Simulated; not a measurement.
## ZnSnN2 (ordering on zincblende) by several functionals

All numbers come from a plane-wave code. Simulation only: non-magnetic, and no claim that this is the phase found in nature.

Structure: ZnSnN2, ordered on the zincblende lattice (Pmn2_1) with 8 atoms a cell, at its r2SCAN minimum. Space group Pmn2_1 (No. 31), orthorhombic; conventional cell a = 3.395 Å, b = 6.785 Å, c = 4.720 Å, 13.59 Å³ an atom. Zn is surrounded by 4 N at 2.01–2.20 Å; N is surrounded by 1 Sn at 2.01 Å and 3 Zn at 2.01–2.02 Å; Sn is surrounded by 4 N at 2.01–2.12 Å; N is surrounded by 3 Sn at 2.10–2.12 Å and 1 Zn at 2.20 Å.

On this one geometry the levels give:

| level | k mesh | gap (eV) | kind | edges | least direct gap (eV) |
| --- | --- | --- | --- | --- | --- |
| PBE | 8×4×6 | none (overlap 0.06) | – | – | – |
| PBE+SOC | 8×4×6 | none (overlap 0.06) | – | – | – |
| r2SCAN | 8×4×6 | none (overlap 0.07) | – | – | – |
| HSE06 | 4×2×4 | 0.29 | indirect | Y → Γ | 0.35 |

All runs use a smearing of 0.02 eV.
Wave cutoffs: 420 eV, 500 eV (r2SCAN).
Points off the special ones are mesh points or PBE's searched band edges, reused at the other levels.

HSE06 gives an indirect gap of 0.29 eV, from Y to Γ; the least direct gap is 0.35 eV at Γ. PBE+SOC gives no gap: the lowest nominally empty band dips 0.06 eV below the top of the last filled one (its bottom at Γ–Z (0.10 of the way from Γ), the top at Y), so the cell is a metal or semimetal at this level.

The levels disagree on the kind of gap: indirect with HSE06; no gap with PBE, PBE+SOC, r2SCAN.

Only the levels marked +SOC include spin-orbit coupling.

The meshes of the hybrids are coarse, so their gaps aren't converged to the digits shown.

Run times: 6 timed runs behind this (inputs of 8 atoms) took 18 s to 1.9 min of wall time each (median 42 s), on 2 threads of AMD EPYC 7R13 (Zen 3), plus one NVIDIA H100 GPU for 2 of the runs. For example: PBE band structure, 18 s on 2 threads; r2SCAN single point, 26 s on 2 threads; HSE06 single point, 58 s on one NVIDIA H100 GPU, with 2 threads; r2SCAN relaxation, 77 s on 2 threads; PBE relaxation, 1.9 min on 2 threads. The times give a sense of scale, and aren't a controlled comparison. The hosts were shared with other jobs. The program was a development build.
